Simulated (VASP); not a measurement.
# NiSe2 in VASP: relaxing the cell with several functionals, part 2 of 2

The system is NiSe2 in the fluorite structure, a generated structure that needn't be the ground state.

VASP 6.6.1, plane waves, PAW. The steps go on from the part before.

## 4. Relaxation with LDA

The input, INCAR:

```
ENCUT = 600.000000
SIGMA = 0.020000
EDIFF = 1.00e-07
EDIFFG = -5.00e-03
GGA = CA
PREC = Accurate
IBRION = 2
ISIF = 3
ISMEAR = -1
NBANDS = 18
NELM = 120
NSW = 40
LASPH = .TRUE.
LCHARG = .FALSE.
LWAVE = .FALSE.
LREAL = .FALSE.
```

The input, KPOINTS:

```
KPOINTS created by Atomic Simulation Environment
0
Gamma
6 6 6
0 0 0
```

The input, POSCAR:

```
Ni Se
 1.0000000000000000
     0.0000000000000000    3.0173250655852599    3.0173250655852599
     3.0173250655852599    0.0000000000000000    3.0173250655852599
     3.0173250655852599    3.0173250655852599    0.0000000000000000
 Ni  Se
   1   2
Cartesian
 -0.0000000000000000  0.0000000000000000 -0.0000000000000000
  1.5086625327926300  1.5086625327926300  1.5086625327926300
  4.5259875983778910  4.5259875983778910  4.5259875983778910
```

The run uses the recommended LDA PAW datasets (22 valence electrons a neutral cell).

Launch:

```console
$ mpirun -np 1 vasp_std
```

The first run moved the cell so far that it was started again from its end, on a fresh basis. The second run's POSCAR:

```
Ni Se
 1.0000000000000000
     0.0000000000000000    2.9445455908051428    2.9445455908051428
     2.9445455908051428    0.0000000000000000    2.9445455908051428
     2.9445455908051428    2.9445455908051428    0.0000000000000000
 Ni  Se
   1   2
Cartesian
  0.0000000000000000  0.0000000000000000  0.0000000000000000
  1.4722727954025712  1.4722727954025712  1.4722727954025714
  4.4168183862077131  4.4168183862077131  4.4168183862077139
```

The files below are the second run's.

Standard output, without the iteration lines:

```text
POSCAR found type information on POSCAR NiSe
 POSCAR found :  2 types and       3 ions
 LDA part: xc-table for (Slater(with rela. corr.)+CA(PZ))
 , standard interpolation
 POSCAR, INCAR and KPOINTS ok, starting setup
 FFT: planning ... GRIDC
 FFT: planning ... GRID_SOFT
 FFT: planning ... GRID
 WAVECAR not read
 WARNING: random wavefunctions but no delay for mixing, default for NELMDL
 entering main loop
 curvature:   0.00 expect dE= 0.000E+00 dE for cont linesearch  0.000E+00
 search vector abs. value=  0.723E-05
 reached required accuracy - stopping structural energy minimisation
```

OSZICAR:

```text
N       E                     dE             d eps       ncg     rms          rms(c)
DAV:   1     0.131829479015E+03    0.13183E+03   -0.10388E+04   576   0.136E+03
DAV:   2    -0.382415690240E+01   -0.13565E+03   -0.12852E+03   588   0.271E+02
DAV:   3    -0.155808092972E+02   -0.11757E+02   -0.11480E+02   722   0.836E+01
DAV:   4    -0.158494551820E+02   -0.26865E+00   -0.26639E+00   684   0.119E+01
DAV:   5    -0.158536160179E+02   -0.41608E-02   -0.41603E-02   750   0.158E+00    0.139E+01
DAV:   6    -0.205769674492E+02   -0.47234E+01   -0.34675E+01   620   0.106E+02    0.231E+01
DAV:   7    -0.150691515263E+02    0.55078E+01   -0.86080E+00   664   0.789E+01    0.539E+00
DAV:   8    -0.149875375750E+02    0.81614E-01   -0.25341E+00   722   0.228E+01    0.417E+00
DAV:   9    -0.149103063345E+02    0.77231E-01   -0.61229E-01   696   0.113E+01    0.788E-01
DAV:  10    -0.149080634251E+02    0.22429E-02   -0.13722E-02   716   0.128E+00    0.540E-01
DAV:  11    -0.149057577184E+02    0.23057E-02   -0.65381E-03   658   0.122E+00    0.125E-01
DAV:  12    -0.149057766012E+02   -0.18883E-04   -0.33134E-04   782   0.187E-01    0.849E-02
DAV:  13    -0.149057360716E+02    0.40530E-04   -0.67298E-05   816   0.119E-01    0.318E-02
DAV:  14    -0.149057300542E+02    0.60174E-05   -0.39281E-05   808   0.914E-02    0.723E-03
DAV:  15    -0.149057299229E+02    0.13137E-06   -0.31370E-06   636   0.179E-02    0.373E-03
DAV:  16    -0.149057297912E+02    0.13165E-06   -0.37065E-07   458   0.922E-03    0.460E-04
DAV:  17    -0.149057297960E+02   -0.48085E-08   -0.65057E-08   306   0.183E-03
   1 F= -.14905730E+02 E0= -.14902356E+02  d E =-.149057E+02
```

OUTCAR, selected sections:

```text
k-points           NKPTS =     16   k-points in BZ     NKDIM =     16   number of bands    NBANDS=     18

   NELECT =      22.0000    total number of electrons

   dimension x,y,z NGX =    36 NGY =   36 NGZ =   36
   dimension x,y,z NGXF=    72 NGYF=   72 NGZF=   72

  energy-cutoff  :      600.00
  volume of cell :       51.06
      direct lattice vectors                 reciprocal lattice vectors
     0.000000000  2.944545591  2.944545591    -0.169805488  0.169805488  0.169805488
     2.944545591  0.000000000  2.944545591     0.169805488 -0.169805488  0.169805488
     2.944545591  2.944545591  0.000000000     0.169805488  0.169805488 -0.169805488

 k-points in reciprocal lattice and weights: KPOINTS created by Atomic Simulation Env
   0.00000000  0.00000000  0.00000000       0.005
   0.16666667  0.00000000  0.00000000       0.037
   0.33333333  0.00000000  0.00000000       0.037
   0.50000000  0.00000000  0.00000000       0.019
   0.16666667  0.16666667  0.00000000       0.028
   0.33333333  0.16666667  0.00000000       0.111
   0.50000000  0.16666667  0.00000000       0.111
  -0.33333333  0.16666667  0.00000000       0.111
[... 8 more k-points ...]

 E-fermi :   7.1488

 k-point     1 :       0.0000    0.0000    0.0000
  band No.  band energies     occupation
      1      -9.4539      2.00000
      2      -4.0702      2.00000
      3       1.5708      2.00000
      4       1.5708      2.00000
      5       1.5708      2.00000
      6       4.8457      2.00000
      7       4.8457      2.00000
      8       6.6626      2.00000
      9       6.6626      2.00000
     10       6.6626      2.00000
     11       6.9166      1.99998
     12       6.9166      1.99998
     13       6.9166      1.99998
     14      10.4574      0.00000
     15      10.4574      0.00000
     16      10.4574      0.00000
     17      11.4271      0.00000
     18      14.3284      0.00000

 k-point     2 :       0.1667    0.0000    0.0000
  band No.  band energies     occupation
      1      -9.1812      2.00000
      2      -4.6312      2.00000
      3       1.7094      2.00000
      4       1.7094      2.00000
      5       2.1066      2.00000
      6       4.5971      2.00000
      7       4.5971      2.00000
      8       5.0706      2.00000
      9       5.9855      2.00000
     10       5.9855      2.00000
     11       6.8183      2.00000
     12       7.0942      1.87789
     13       7.0942      1.87789
     14      10.8744      0.00000
     15      11.2227      0.00000
     16      11.2227      0.00000
     17      13.0522      0.00000
     18      15.3379      0.00000

 k-point     3 :       0.3333    0.0000    0.0000
  band No.  band energies     occupation
      1      -8.4001      2.00000
      2      -5.8602      2.00000
      3       2.0940      2.00000
      4       2.0940      2.00000
      5       2.8388      2.00000
      6       3.7828      2.00000
      7       3.9929      2.00000
      8       3.9929      2.00000
      9       5.2101      2.00000
     10       5.2101      2.00000
     11       6.0337      2.00000
     12       7.1151      1.68740
     13       7.1151      1.68740
     14      11.9707      0.00000
     15      13.0999      0.00000
     16      13.0999      0.00000
     17      15.4401      0.00000
     18      17.7728      0.00000

[... the tables of k-points 4 to 16 left out ...]

  Total       -0.0122400     -0.0122400     -0.0122400      0.0000000      0.0000000      0.0000000
  in kB       -0.3840671     -0.3840671     -0.3840671      0.0000000      0.0000000      0.0000000
  external PRESSURE =      -0.3840671 kB  Pullay stress =       0.0000000 kB

 POSITION                                       TOTAL-FORCE (eV/Angst)
 -----------------------------------------------------------------------------------
      0.00000      0.00000      0.00000         0.000000      0.000000      0.000000
      1.47227      1.47227      1.47227         0.000000      0.000000      0.000000
      4.41682      4.41682      4.41682        -0.000000     -0.000000     -0.000000
 -----------------------------------------------------------------------------------
    total drift:                               -0.000000      0.000000      0.000000

  FREE ENERGIE OF THE ION-ELECTRON SYSTEM (eV)
  ---------------------------------------------------
  free  energy   TOTEN  =       -14.9057297960 eV

  energy  without entropy=      -14.8989815708  energy(sigma->0) =      -14.90235568
```

CONTCAR

```
Ni Se
   1.00000000000000
     0.0000000000000000    2.9445455908051428    2.9445455908051428
     2.9445455908051428    0.0000000000000000    2.9445455908051428
     2.9445455908051428    2.9445455908051428    0.0000000000000000
  Ni              Se
     1     2
Direct
     0.0000000000000000    0.0000000000000000    0.0000000000000000
     0.2500000000000000    0.2500000000000000    0.2500000000000000
     0.7500000000000000    0.7500000000000000    0.7500000000000000

  0.00000000E+00  0.00000000E+00  0.00000000E+00
  0.00000000E+00  0.00000000E+00  0.00000000E+00
  0.00000000E+00  0.00000000E+00  0.00000000E+00
```

Hardware: 1 MPI rank of Intel Xeon Platinum 8488C, shared host.

|  | before | after | change |
| --- | --- | --- | --- |
| a (Å) | 6.035 | 5.889 | -2.41 % |
| volume (Å³/atom) | 18.314 | 17.020 | -7.06 % |
| shortest distance (Å) | 2.613 | 2.550 | -2.41 % |
| space group | Fm-3m | Fm-3m | same |

## 5. The relaxed cells

This closing draws on all 2 parts.

| level | a (Å) | volume (Å³/atom) | space group | unnamed code: volume (Å³/atom) |
| --- | --- | --- | --- | --- |
| PBE | 6.035 | 18.316 | Fm-3m | 18.314 |
| PBEsol | 5.937 | 17.442 | Fm-3m | 17.413 |
| LDA | 5.889 | 17.020 | Fm-3m | 16.977 |

The PBE run changed the volume by -2.8 % from its own start of 18.85 Å³/atom. The volume spreads over 7.6 %, from LDA to PBE. LDA's volume lies 7.1 % below PBE's. The two programs differ by at most 0.25 % in volume, much less than the spread of the functionals. Each program uses its own PAW datasets and cutoff. VASP's cell holds 22 valence electrons and the unnamed code's 50. LDA means the Perdew–Zunger form in VASP and the Perdew–Wang form in the unnamed code.

Wall times with 3 atoms in the input: LDA relaxation, 27 s; PBEsol relaxation, 31 s; PBE relaxation, 32 s. They ran on one MPI rank of Intel Xeon Platinum 8488C. This isn't a like-for-like benchmark. The machines were shared with other jobs, which can slow a run.
